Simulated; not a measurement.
The cell of Rb2PbO2 is invented: random cell by space group and Wyckoff sites (P-6m2, No. 187). Lengths were set from tabulated atomic sizes, so they are only a guess.

```cif
data_structure
_symmetry_space_group_name_H-M 'P-6m2'
_symmetry_Int_Tables_number 187
_cell_length_a 4.7755
_cell_length_b 4.7755
_cell_length_c 7.1516
_cell_angle_alpha 90.000
_cell_angle_beta 90.000
_cell_angle_gamma 120.000
_cell_volume 141.24
loop_
_atom_site_label
_atom_site_type_symbol
_atom_site_symmetry_multiplicity
_atom_site_Wyckoff_symbol
_atom_site_fract_x
_atom_site_fract_y
_atom_site_fract_z
_atom_site_occupancy
Rb1 Rb 2 i 0.66667 0.33333 0.28112 1
Pb1 Pb 1 b 0.00000 0.00000 0.50000 1
O1 O 2 h 0.33333 0.66667 0.26603 1
```

Computed with an electronic-structure code, DFT PBE, scalar-relativistic, plane waves, PAW. Cutoff 420 eV, Gaussian smearing, Γ-centred meshes. Cell and atoms relax first on a coarse mesh, the cell is then made exact in the group found at 0.06 to 0.08 Å, and last on a converged mesh; the steps can't lower the symmetry of their start. No spin polarisation.

A guess keeps its type if space group and coordination stay and the shape of the cell changes little (axis ratios within about 15 %, angles within 6°); the volume may change.

Question: Does this structure survive the relaxation?

Answer: It doesn't keep its type. The symmetry stays P-6m2 (No. 187). The volume per atom grows by 5.9 %, from 28.2 to 29.9 Å³. The shortest distance goes from 2.76 Å (Rb–O) to 2.66 Å (Rb–O). The ratio c/a of the conventional cell changes by a factor of 2.08. Counting neighbours within 15 % of an atom's shortest distance, the start has O 3, Pb 12, Rb 7 and the end O 7, Pb 6, Rb 3. In detail, at the end Rb has 3 O at 2.66 Å and 3 Pb at 3.74 Å; Pb is surrounded by 6 O at 2.68 Å and 6 Rb at 3.74 Å; around O lie 3 Rb at 2.66 Å, 3 Pb at 2.68 Å and 1 O at 3.04 Å.

```
Rb Pb O
1.0
     3.81494    0.00000    0.00000
    -1.90747    3.30384    0.00000
     0.00000    0.00000   11.86486
Rb Pb O
2 1 2
Direct
  0.00000 0.00000 0.24552
  0.00000 0.00000 0.75448
  0.33333 0.66667 0.50000
  0.66667 0.33333 0.37193
  0.66667 0.33333 0.62807
```

Formation energies are uncorrected and refer to the elements' standard structures at the same level (O₂ as a molecule).

Question: At what energy does it end?

Answer: −0.86 eV/atom.

The last run used a 12×12×4 mesh (in the run's order of axes) for its 5-atom cell and Gaussian smearing of 0.10 eV. These runs have no spin–orbit coupling, which can matter for Pb. Symmetry constrained the relaxation, so the result can be a saddle point. Another cell of the same search, in Cmcm, lies 188 meV/atom lower, so this cell isn't the stable form at this level.

Run times: 5 of the runs behind this (inputs of 5 to 10 atoms; 1 unconverged or failed) lasted 31 s to 4.7 min of wall time each (median 45 s), on one thread of Arm Neoverse V2. Launch command: `dft run input.yaml --threads 1 --pin off --max-ram 2560MiB --backend cpu --events-out ev --progress --plain --runs-dir out`. The hosts were shared, so the times are rough. The program was a development build.
